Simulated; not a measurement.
All numbers below come from an electronic-structure code, DFT PBE, scalar-relativistic, plane waves, PAW. All cells share a 420 eV cutoff and Γ-centred k meshes spaced at most about 0.3 Å⁻¹ (about 0.25 or finer for metals, 2π included). Spin is collinear in cells that carry moments; the others ran without spin or lost their moments.

Each guess is relaxed in cell and atoms at zero pressure, on a coarse mesh first where it starts far from rest and then on a converged one. The steps can't lower the symmetry of the start, but it can rise. Energies are static (0 K, no zero-point motion).

Two unrelaxed guesses for TiGe4:

A.

```
Ti Ge
1.0
     4.59626    0.00000    0.00000
     0.00000    4.59626    0.00000
     0.00000    0.00000    4.59626
Ti Ge
1 4
Direct
  0.00000 0.00000 0.00000
  0.00000 0.50000 0.50000
  0.50000 0.00000 0.50000
  0.50000 0.50000 0.00000
  0.50000 0.50000 0.50000
```

B.

```
Ti Ge
1.0
    -3.06289    3.06289    3.06289
     3.06289   -3.06289    3.06289
     3.06289    3.06289   -3.06289
Ti Ge
1 4
Cartesian
  0.0000 0.0000 0.0000
  1.0708 1.0708 1.0708
  -1.9921 1.9921 1.9921
  1.9921 1.9921 -1.9921
  1.9921 -1.9921 1.9921
```

Question: Do they relax into the same structure? If not, which is lower?

Answer: No. B ends lower, by 0.96 eV/atom. A: Pm-3m at 19.4 Å³/atom → Pm-3m at 23.4 Å³/atom; B: I-43m at 23.0 Å³/atom → Im-3m at 20.3 Å³/atom. Counting Ge atoms around Ti (those within 1.25 times the shortest such distance or 1.15 times the sum of covalent radii, 1.27 where that leaves under three; a plus sign parts nearer from farther groups; the shortest distance is added where it exceeds 1.18 times the sum of covalent radii), the end of A has Ti 12+8 from 3.5 Å and the end of B has Ti 8. The end of A holds Ge–Ge bonds in all directions (shortest 2.45 Å); in the end of B the shortest Ge–Ge distance is 2.94 Å, near bonding range too. End of A. Conventional cell: a = 4.890 Å. Ti has 12 Ge at 3.46 Å and 8 Ge at 4.24 Å; Ge on a site of symmetry 4/mmm is surrounded by 2 Ge at 2.45 Å, 4 Ti at 3.46 Å and 8 Ge at 3.46 Å; Ge on a site of symmetry m-3m is surrounded by 6 Ge at 2.45 Å. End of B. Conventional cell: a = 5.881 Å. Ti has 8 Ge at 2.55 Å; Ge has 2 Ti at 2.55 Å and 6 Ge at 2.94 Å.

Ends held by symmetry can be saddle points. Another magnetic order may lie lower.
